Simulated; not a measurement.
All numbers below come from an electronic-structure code, DFT PBE, scalar-relativistic, plane waves, PAW. All cells share a 420 eV cutoff and Γ-centred k meshes spaced about 0.3 Å⁻¹ or finer (0.25 for metals, 2π included). No spin polarisation.

All energies are static (0 K, no zero-point motion).

Compare these two cells of In3AuF3, each relaxed at this level.

1.

```
In Au F
1.0
     5.27976    0.00000    0.00000
     0.00000    5.27976    0.00000
     0.00000    0.00000    5.27976
In Au F
3 1 3
Direct
  0.50000 0.00000 0.00000
  0.00000 0.50000 0.00000
  0.00000 0.00000 0.50000
  0.00000 0.00000 0.00000
  0.00000 0.50000 0.50000
  0.50000 0.00000 0.50000
  0.50000 0.50000 0.00000
```

2.

```
In Au F
1.0
     5.18652    0.00000    0.00000
     0.00000    5.18652    0.00000
     0.00000    0.00000    6.13634
In Au F
3 1 3
Cartesian
  2.5933 0.0000 3.7892
  0.0000 2.5933 3.7892
  0.0000 0.0000 0.8121
  2.5933 2.5933 4.4845
  0.0000 0.0000 3.1967
  2.5933 0.0000 1.6717
  0.0000 2.5933 1.6717
```

Question: Which form is favoured at zero pressure, and by what margin per atom?

Answer: Cell 1 is lower, by 6 meV/atom. Cell 1 has space group Pm-3m (No. 221), 21.0 Å³/atom and no gap on its mesh; cell 2 has space group P4mm (No. 99), 23.6 Å³/atom and no gap. Counting F atoms around Au and In (those within 1.25 times the shortest such distance or 1.15 times the sum of covalent radii; a plus sign parts nearer from farther groups; the shortest distance is added where it is long for a bond; a slash parts the counts of unlike sites), cell 1 has In 4 from 2.6 Å, Au 12 from 3.7 Å and cell 2 has In 1/1+4 from 2.4 Å, Au 12 from 3.8 Å. In cell 1, around In lie 2 Au at 2.64 Å and 4 F at 2.64 Å; Au is surrounded by 6 In at 2.64 Å; F has 4 In at 2.64 Å. In cell 2, In on a site of symmetry 2mm has 1 F at 2.12 Å, 2 F at 2.66 Å and 2 Au at 2.68 Å; around Au lie 4 In at 2.68 Å; F on a site of symmetry 4mm is surrounded by 1 In at 2.38 Å, 4 In at 2.66 Å and 4 F at 3.01 Å; 2 more sites not described. Both come from trial cells of a structure search, whose lowest cell (Cm, 23.1 Å³/atom) lies 83 meV/atom below the lower of the two.

The k mesh leaves some 4 meV/atom of noise in the energy of each metallic cell. Weakly bound directions are ill-defined at this level, which has no dispersion term (P4mm), and this can change margins and order among such cells. Spin–orbit coupling, which can matter for Au, is left out. In Pm-3m, P4mm an odd number of electrons in the primitive cell allows no gap without spin; a larger cell or a magnetic state could open one. A magnetic state wasn't ruled out in cells without spin, among them Pm-3m. Trial moments fell under 0.15 μB along the way in Pm-3m and P4mm; another start might hold them. With atoms moved at random, cell 1 (by 83 meV/atom) fell into a lower structure. Cell 2 had no clear such test and can be a saddle point. Some types were kept out of the candidates beforehand, so the set may lack a known form.

Wall times, where recorded: PBE single point (4 runs, 7 atoms), 18 to 52 s each on one thread; PBE phonon run, 1.7 min on 3 threads; PBE cell relaxation (3 runs, 7 atoms), 37 s to 7.7 min each on one thread. They ran on Arm Neoverse V1. Launch command of the longest: `dft run input.yaml --threads 1 --pin off --max-ram 2560MiB --backend cpu --events-out ev --progress --plain --runs-dir out`. Each time covers all that its run computed. The hosts were shared, and the program was a development build.
